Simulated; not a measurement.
Settings compared: InAgTe2

The input file (plane waves):

```yaml
crystal:
  lattice:
    - [0.0, 6.209124, 0.0]
    - [6.209124, 0.0, 0.0]
    - [3.104562, 3.104562, -6.212144]
  atoms:
    - { symbol: Ag, position: [0.0, 0.0, 0.0] }
    - { symbol: Ag, position: [0.75, 0.25, 0.5] }
    - { symbol: Te, position: [0.375, 0.35, 0.75] }
    - { symbol: Te, position: [0.65, 0.125, 0.25] }
    - { symbol: Te, position: [0.875, 0.9, 0.75] }
    - { symbol: Te, position: [0.1, 0.625, 0.25] }
    - { symbol: In, position: [0.5, 0.5, 0.0] }
    - { symbol: In, position: [0.25, 0.75, 0.5] }
  symmetry: { tolerance: 0.0003 }
kpoints:
  mp_grid: { grid: [3, 3, 3], shift: [0, 0, 0] }
magnetization:
  spin_polarized: false
scf:
  occupations: { method: gaussian, width: 0.1763 }
hamiltonian:
  pseudopotentials: { kind: paw }
  xc: pbe
basis:
  ecutwfc: 420
output:
  forces: true
  stress: true
  eigenvalues: true
```

Run with:

```bash
dft run input.yaml --threads 1 --pin off --max-ram 2560MiB --backend cpu --events-out ev --progress --plain --runs-dir out
```

Origin of the cell: a known structure type with other elements, at an estimated volume, so it need not be a known compound.

Output of this run (shortened):

```
SCF iter   1: F=—  HF=-54297.769754 eV  Δρ=7.23e-4  dr2=9.03e-4
SCF iter   2: F=—  HF=-54297.770810 eV  Δρ=4.54e-4  dr2=3.81e-4
SCF iter   3: F=—  HF=-54297.770980 eV  Δρ=2.03e-4  dr2=8.71e-5
SCF iter   4: F=—  HF=-54297.771014 eV  Δρ=4.26e-5  dr2=3.70e-6
SCF iter   5: F=—  HF=-54297.771015 eV  Δρ=2.08e-5  dr2=8.84e-7
SCF iter   6: F=-54297.771016 eV  HF=-54297.771016 eV  Δρ=5.11e-6  dr2=6.28e-8
SCF 1 converged in 6 iterations: F = -54297.771016 eV  dr2 = 6.28e-8
SCF converged after 6 iterations
Free energy (F): -54297.771016 eV
Harris-Foulkes:  -54297.771016 eV  (|F-HF|=4.65e-8)
Internal energy: -54297.763228 eV  (E = F + TS)
E sigma→0 (E₀):  -54297.767122 eV
Entropy (-TS):   -0.007788 eV (-0.974 meV/atom)
Fermi energy:    9.552938 eV
--- Per-component energies (eV) ---
  E_band       = -1876.175212
  E_kinetic    = 2274.137196
  E_local      = -15025.958845  (includes V_loc(G=0)·N_el)
  E_nonlocal   = -344.679596
  E_hartree    = 7632.547958
  E_xc         = -1301.513557
  E_vxc        = -1090.568859  (∫ρ·V_xc dr)
  E_paw        = -34766.551759  (= ΣΔE_a)
  E_vpaw       = -2954.193461  (= ΣTr[D̂ρ^β])
  E_aug_tail   = -0.000058  (compensation charges beyond the density's cutoff)
  E_ewald      = -12765.744567
  E_smearing   = -0.007788  (= −TS)
  Σ components = -54297.771016   (vs F -54297.771016, Δ=0.00e0)
--- Forces (eV/Å), atoms counted from 1 ---
  atom   1  Ag    -0.000000     0.000000     0.000000
  atom   2  Ag    -0.000000     0.000000     0.000000
  atom   3  Te     0.948582    -0.000000    -0.000000
  atom   4  Te     0.000000    -0.948582    -0.000000
  atom   5  Te    -0.948582     0.000000     0.000000
  atom   6  Te     0.000000     0.948582    -0.000000
  atom   7  In    -0.000000    -0.000000     0.000000
  atom   8  In    -0.000000    -0.000000     0.000000
  max |Σ_I F_I| component: 2.21e-16 eV/Å
--- Stress (GPa, compression-positive) ---
        8.619465       0.000000      -0.000000
        0.000000       8.619465      -0.000000
       -0.000000      -0.000000       9.005248
  P = ⅓ Tr σ = 8.7481 GPa (87.481 kbar)
```

The same input was run again with these changes:

1. `hamiltonian.dispersion` default → d4; `basis.ecutwfc` 420 → "200 eV"
2. `scf.initial_density.chi_scale` default → 0.3
3. `hamiltonian.xc` pbe → pbesol; `scf.occupations.method` gaussian → methfessel_paxton; `scf.occupations.width` 0.1763 → 0.2
4. `hamiltonian.xc` pbe → lda+u; `scf.max_iter` default → 75

| run | end | SCF iterations | P (GPa) | max force component (eV/Å) | moment (μB) | ΔE(σ→0) (meV/atom) |
| --- | --- | --- | --- | --- | --- | --- |
| base | converged | 6 | 8.75 | 0.949 | – | 0 |
| 1 | converged | 8 | 5.47 | 0.983 | – | – |
| 2 | converged | 9 | 8.75 | 0.949 | – | 0.00 |
| 3 | converged | 7 | 5.67 | 0.852 | – | – |
| 4 | input refused | 0 | – | – | – | – |

Energies are compared only where functional, datasets, charge and starting cell are the same.

Not properties of the system: run 1 (too coarse or loose: `basis.ecutwfc` = "200 eV"), run 3 (too coarse or loose: `scf.occupations.width` = 0.2).

Caveats of the base run: no spin-orbit coupling, though heavy elements are present; the k mesh is coarse if the cell is a metal; wide smearing.

Run 1: the cutoff lies below the datasets' advice.

Time of the base run: 3.4 s on 1 thread of AMD EPYC 9R45 96-Core Processor (Zen 5) (shared host), peak memory 0.55 GiB, from the program's own first density.
